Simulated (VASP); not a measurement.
Runs of VASP 6.6.1 on TiSe. Symmetry: Pm-3m, No. 221, cubic system. Conventional cell: a = 3.204 Å, b = 3.204 Å, c = 3.204 Å, α = 90.00°, β = 90.00°, γ = 90.00°. Around Ti (site symmetry m-3m) lie 8 Se at 2.77 Å. Se (site symmetry m-3m) has 8 Ti at 2.77 Å as nearest neighbours. The cell was built by a generator and needn't be a form met in nature.

```tsv
task	level	potentials or basis	cell	cutoff (eV)	smearing	gap on the mesh (eV)	pressure (GPa)
density of states	LMBJ	VASP PAW PBE potentials, release 64 (Ti, Se)	volume scaled by 0.88	500	tetrahedron	none	-
relaxation of cell and atoms	LDA	VASP PAW LDA potentials, release 64 (Ti_sv, Se)	relaxed	600	gaussian 0.05 eV	none	-0.1
single point	PBE	VASP PAW PBE potentials, release 64 (Ti_sv, Se)	as given	520	fermi-dirac 0.05 eV	none	(a)
single point	PBE+D4	VASP PAW PBE potentials, release 64 (Ti_sv, Se)	as given	520	tetrahedron	none	-3.4
relaxation of cell and atoms	PBE	VASP PAW PBE potentials, release 64 (Ti_sv, Se)	relaxed	600	gaussian 0.05 eV	none	0.2
```

Alike in all rows: no spin polarisation; k mesh 8 × 8 × 8.

Estimate the missing entries.

(a) 0.1.

Caveats: tetrahedron occupations give inexact forces and stress in metals (some runs); the PAW data sets were made with another functional, which shifts forces and pressure a little (some runs); pairwise dispersion overbinds metals, which lowers pressure and volume (some runs); the relaxation stopped at its first step, so nothing moved (some runs).

A k mesh can miss the band edges, and the runs leave out spin-orbit coupling on Se.

A gap of «none» marks a metal or a gap under the smearing width.

The runs don't all hold the same shells in valence.

Time and hardware: 5 timed runs behind this (inputs of 2 atoms) needed 10 to 29 s of wall time each (median 27 s), on one MPI rank of AMD EPYC 9R45 (Zen 5). Of these: PBE+D4 single point, 10 s; PBE single point, 10 s; LDA cell relaxation, 27 s; PBE cell relaxation, 29 s. Launch command of the longest: `mpirun -np 1 vasp_std > vasp.out`. Each time covers all that its run computed. The hosts were shared with other jobs, which can slow a run.
